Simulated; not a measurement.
**Kick test of a cell of In2O3**

The cell was found from a structure generator's guess, not taken from experiment.

Computed with an electronic-structure code, DFT PBE, scalar-relativistic, plane waves, PAW. Plane waves to 420 eV, a k mesh through Γ of 12×12×12 on the computed 5-atom cell and Gaussian smearing (0.02 eV); no spin polarisation.

The cell below (5 atoms, space group R3m (No. 160)) is relaxed within its symmetry.

```yaml
crystal:
  lattice:
    - [1.77444, 1.02447, 6.39204]
    - [-1.77444, 1.02447, 6.39204]
    - [0.00000, -2.04895, 6.39204]
  atoms:
    - { symbol: In, position: [0.36840, 0.36840, 0.36841] }
    - { symbol: In, position: [0.87057, 0.87057, 0.87057] }
    - { symbol: O, position: [0.02664, 0.02664, 0.02664] }
    - { symbol: O, position: [0.25224, 0.25224, 0.25224] }
    - { symbol: O, position: [0.48141, 0.48141, 0.48141] }
```

For the test a repeat of it with 10 atoms (edges 3.55, 6.15, 6.71 Å) was strained at random (σ = 1.5 % a component), the atoms were moved at random (σ = 0.10 Å), and all was relaxed again on a coarse 4×2×4 mesh (in the run’s order of axes) with 0.10 eV smearing, with no symmetry imposed.

Question: What happens?

Answer: It returns, within 1 meV/atom of the unmoved cell on that mesh and with the same symmetry when read at 0.1 Å (Cm at 0.01 Å, so small strains and shifts remain). No instability shows in this cell; modes of other wave vectors, which need another repeat, aren't tested.

Wall times, where recorded: PBE single point (10 atoms), 3.8 s; PBE cell relaxation (2 runs, 5 to 10 atoms), 37 to 41 s each. They ran on one thread of Intel Xeon 6975P-C (Granite Rapids). Launch command: `dft run input.yaml --threads 1 --pin off --max-ram 3072MiB --backend cpu --events-out ev --progress --plain --runs-dir out`. Each time covers all that its run computed. The hosts were shared with other jobs. The program was a development build.
